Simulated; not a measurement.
## Co2Ge: from a trial structure to a relaxed crystal

Theory: DFT PBE, scalar-relativistic, plane waves, PAW. Cutoff 420 eV, Γ-centred k mesh, Gaussian smearing, collinear spin, first started from parallel moments.

The start puts Co2Ge on the cubic Laves (C15) structure type (Fd-3m, No. 227), with Ge in place of Mg, Co in place of Cu, at a guessed volume.

```
CELL_PARAMETERS angstrom
0.00000 3.24548 3.24548
3.24548 0.00000 3.24548
3.24548 3.24548 0.00000
ATOMIC_POSITIONS crystal
Co 0.62500 0.62500 0.62500
Co 0.12500 0.62500 0.62500
Co 0.62500 0.62500 0.12500
Co 0.62500 0.12500 0.62500
Ge 0.00000 0.00000 0.00000
Ge 0.25000 0.25000 0.25000
```

Cell and atoms relax at zero pressure; the relaxation can't lower the symmetry of the start. After a coarse first stage the cell is made exact in the group found at 0.06 Å.

The zero of energy is the elements' standard structures at the same level; no fitted shifts are applied.

Which crystal results?

It keeps Fd-3m (No. 227). The result has the cubic Laves (C15) structure. Conventional cell: a = 6.717 Å. Co has 6 Co at 2.37 Å and 6 Ge at 2.78 Å; Ge is coordinated by 12 Co at 2.78 Å and 4 Ge at 2.91 Å.

```xyz
6
Lattice="0.0000 3.3585 3.3585 3.3585 0.0000 3.3585 3.3585 3.3585 0.0000" Properties=species:S:1:pos:R:3 pbc="T T T"
Co    4.1981    4.1981    4.1981
Co    4.1981    2.5188    2.5188
Co    2.5188    2.5188    4.1981
Co    2.5188    4.1981    2.5188
Ge    0.0000    0.0000    0.0000
Ge    1.6792    1.6792    1.6792
```

What are its volume, energy, gap and moment?

The volume per atom is 12.63 Å³, the density is 8.35 g/cm³ and the energy over the elements is 0.24 eV/atom. The gap on the 10×10×10 mesh is 0 eV (a metal), the net moment per atom is 0.66 μB and the largest site moment is 1.03 μB.

The final run used a 10×10×10 mesh on its 6-atom cell and 0.10 eV smearing. The k mesh leaves about 4 meV/atom of noise in metals. Symmetry constrained the relaxation, so the result can be a saddle point. The steps took of the order of 2.1 core-minutes in all.